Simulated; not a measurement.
Settings compared: ScCd

input.yaml:

```yaml
crystal:
  lattice:
    - [3.36046, 0.0, 0.0]
    - [0.0, 3.36046, 0.0]
    - [0.0, 0.0, 3.36046]
  atoms:
    - { symbol: Sc, position: [0.0, 0.0, 0.0] }
    - { symbol: Cd, position: [0.5, 0.5, 0.5] }
  symmetry: { tolerance: 0.0003 }
kpoints:
  mp_grid: { grid: [5, 5, 5], shift: [0, 0, 0] }
magnetization:
  spin_polarized: false
scf:
  occupations: { method: fermi_dirac }
hamiltonian:
  pseudopotentials: { kind: paw }
  xc: r2scan
basis:
  ecutwfc: 500
output:
  forces: true
  stress: true
  eigenvalues: true
```

The command:

```bash
dft run input.yaml --threads 1 --pin off --max-ram 2560MiB --backend cpu --events-out ev --progress --plain --runs-dir out
```

Origin of the cell: a known structure type with other elements, at an estimated volume, so it need not be a known compound.

The smearing width isn't typed, so it takes its default of 0.1 eV.

Output of this run (shortened):

```
SCF iter   1: F=—  HF=-10409.203786 eV  Δρ=1.13e-2  dr2=5.36e-2  dr2_τ=9.74e-3
SCF iter   2: F=—  HF=-10409.237753 eV  Δρ=5.55e-3  dr2=1.29e-2  dr2_τ=4.08e-4
SCF iter   3: F=—  HF=-10409.237629 eV  Δρ=1.73e-3  dr2=8.39e-4  dr2_τ=7.80e-5
SCF iter   4: F=—  HF=-10409.238132 eV  Δρ=8.90e-4  dr2=2.43e-4  dr2_τ=6.78e-6
SCF iter   5: F=—  HF=-10409.238167 eV  Δρ=4.26e-4  dr2=4.53e-5  dr2_τ=2.48e-6
SCF iter   6: F=—  HF=-10409.238134 eV  Δρ=9.40e-5  dr2=2.13e-6  dr2_τ=9.71e-8
SCF iter   7: F=-10409.238135 eV  HF=-10409.238135 eV  Δρ=1.37e-5  dr2=4.70e-8  dr2_τ=1.75e-9
SCF 1 converged in 7 iterations: F = -10409.238135 eV  dr2 = 4.70e-8
SCF converged after 7 iterations
Free energy (F): -10409.238135 eV
Harris-Foulkes:  -10409.238135 eV  (|F-HF|=6.82e-9)
Internal energy: -10409.158113 eV  (E = F + TS)
E sigma→0 (E₀):  -10409.198124 eV
Entropy (-TS):   -0.080022 eV (-40.011 meV/atom)
Fermi energy:    15.029313 eV
--- Per-component energies (eV) ---
  E_band       = -531.267725
  E_kinetic    = 770.981494
  E_local      = -3688.418027  (includes V_loc(G=0)·N_el)
  E_nonlocal   = 112.699048
  E_hartree    = 1657.880961
  E_xc         = -272.364108
  E_vxc        = -393.950267  (∫ρ·V_xc dr)
  E_paw        = -5066.016895  (= ΣΔE_a)
  E_vpaw       = -675.855270  (= ΣTr[D̂ρ^β])
  E_aug_tail   = 0.000011  (compensation charges beyond the density's cutoff)
  E_vtau       = 27.499391  (kinetic-family band-sum trace: ∫τ·v_τ [+ j·A + Jᵃ·Aᵃ] dr)
  E_ewald      = -3923.117335
  E_core_change = -0.803263  (= ΣΔE_core)
  E_smearing   = -0.080022  (= −TS)
  Σ components = -10409.238135   (vs F -10409.238135, Δ=0.00e0)
--- Forces (eV/Å), atoms counted from 1 ---
  atom   1  Sc    -0.000000     0.000000    -0.000000
  atom   2  Cd     0.000000     0.000000     0.000000
  max |Σ_I F_I| component: 0.0 eV/Å
--- Stress (GPa, compression-positive) ---
       14.009426      -0.000000      -0.000000
       -0.000000      14.009426       0.000000
        0.000000       0.000000      14.009426
  P = ⅓ Tr σ = 14.0094 GPa (140.094 kbar)
```

The same input was run again with these changes:

1. `hamiltonian.pseudopotentials` { kind: paw } → { kind: nc }; `scf.eigensolver.kind` default → davidson; `basis.precision` default → f64
2. `kpoints.mp_grid.shift` [0, 0, 0] → [0.5, 0.5, 0.5]
3. `hamiltonian.dispersion` default → d4; `scf.convergence.dr2_threshold` default → 1.0e-05
4. `scf.occupations` { method: fermi_dirac } → default; `scf.max_iter` default → 80

```json
{"run": "base", "end": "converged", "SCF iterations": "7", "P (GPa)": "14.01", "max force component (eV/Å)": "0.000", "moment (μB)": "–", "ΔE(σ→0) (meV/atom)": "0"}
{"run": "1", "end": "converged", "SCF iterations": "8", "P (GPa)": "11.80", "max force component (eV/Å)": "0.000", "moment (μB)": "–", "ΔE(σ→0) (meV/atom)": "–"}
{"run": "2", "end": "converged", "SCF iterations": "7", "P (GPa)": "14.11", "max force component (eV/Å)": "0.000", "moment (μB)": "–", "ΔE(σ→0) (meV/atom)": "-12.71"}
{"run": "3", "end": "converged", "SCF iterations": "6", "P (GPa)": "12.99", "max force component (eV/Å)": "0.000", "moment (μB)": "–", "ΔE(σ→0) (meV/atom)": "–"}
{"run": "4", "end": "input refused", "SCF iterations": "0", "P (GPa)": "–", "max force component (eV/Å)": "–", "moment (μB)": "–", "ΔE(σ→0) (meV/atom)": "–"}
```

Energies are compared only where functional, datasets, charge and starting cell are the same.

Not properties of the system: run 3 (too coarse or loose: `scf.convergence.dr2_threshold` = 1.0e-05).

Caveats of the base run: no moments, though an odd count or open d shells may carry them; the k mesh is coarse if the cell is a metal.

Run 1: the cutoff lies below the datasets' advice.
Run 3: the SCF threshold is loose for forces.

The base run ran for 1.4 s on 1 thread of Intel(R) Xeon(R) 6975P-C (Granite Rapids), with other jobs on the host, peak memory 0.39 GiB, from the program's own first density.
